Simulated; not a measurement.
The cell is a free-standing honeycomb monolayer of BAs; cell and atoms were relaxed with r2SCAN. In-plane lattice: a = 3.366 Å, b = 3.366 Å, γ = 120.0°; thickness between the outer nuclei 0.00 Å. B is surrounded by 3 As at 1.94 Å; As is surrounded by 3 B at 1.94 Å.

4 runs of the program on this cell differ in the functional (and in the settings that go with it). Levels are in eV from each run's valence top; v1 is the last filled band, c1 the first empty one.

Run A, mean stress +1.7 N/m (compression positive):
```tsv
point	v4	v3	v2	v1	c1	c2
Γ	-20.09	-6.14	-3.08	-3.08	6.90	7.04
M	-16.39	-12.47	-5.80	-1.45	6.57	8.68
K	-15.51	-12.25	-8.91	0.00	5.95	11.57
```

Run B, mean stress -0.1 N/m (compression positive):
```tsv
point	v4	v3	v2	v1	c1	c2
Γ	-15.48	-4.57	-1.90	-1.90	4.06	4.91
M	-12.71	-9.36	-4.17	-1.20	1.90	3.22
K	-12.11	-9.04	-6.81	0.00	1.15	6.99
```

Run C, mean stress 0.0 N/m (compression positive):
```tsv
point	v4	v3	v2	v1	c1	c2
Γ	-14.55	-4.16	-1.55	-1.55	4.08	4.49
M	-11.92	-8.71	-3.76	-1.07	1.67	2.89
K	-11.36	-8.40	-6.28	0.00	0.98	6.91
```

Run D, mean stress -0.2 N/m (compression positive):
```tsv
point	v4	v3	v2	v1	c1	c2
Γ	-15.62	-4.70	-1.97	-1.97	4.65	5.46
M	-12.85	-9.49	-4.26	-1.26	2.53	3.88
K	-12.25	-9.16	-6.93	0.00	1.74	7.64
```

Q: Match the runs to r2SCAN, HSE06, PBE0, Hartree-Fock.

A: A is Hartree-Fock, B is HSE06, C is r2SCAN, D is PBE0. In order of the gap: r2SCAN 0.98, HSE06 1.15, PBE0 1.74, Hartree-Fock 5.95 eV.

Note: simulated data, non-magnetic, for a generated structure that need not be the stable one.

Spin-orbit coupling is left out.

The stress of a hybrid is loosely converged in these runs.

The meshes of the hybrids are coarse, so their gaps aren't converged to the digits shown.

Time and hardware: 7 timed runs behind this (inputs of 2 atoms) took 4 to 31 s of wall time each (median 15 s), on 2 threads of AMD EPYC 7R13 (Zen 3), plus one NVIDIA H100 GPU for 5 of the runs. For example: PBE band structure, 4 s on 2 threads; HSE06 single point, 31 s on one NVIDIA H100 GPU, with 2 threads. The times give a sense of scale, and aren't a controlled comparison. The hosts were shared, so the times are rough. The program was a development build.
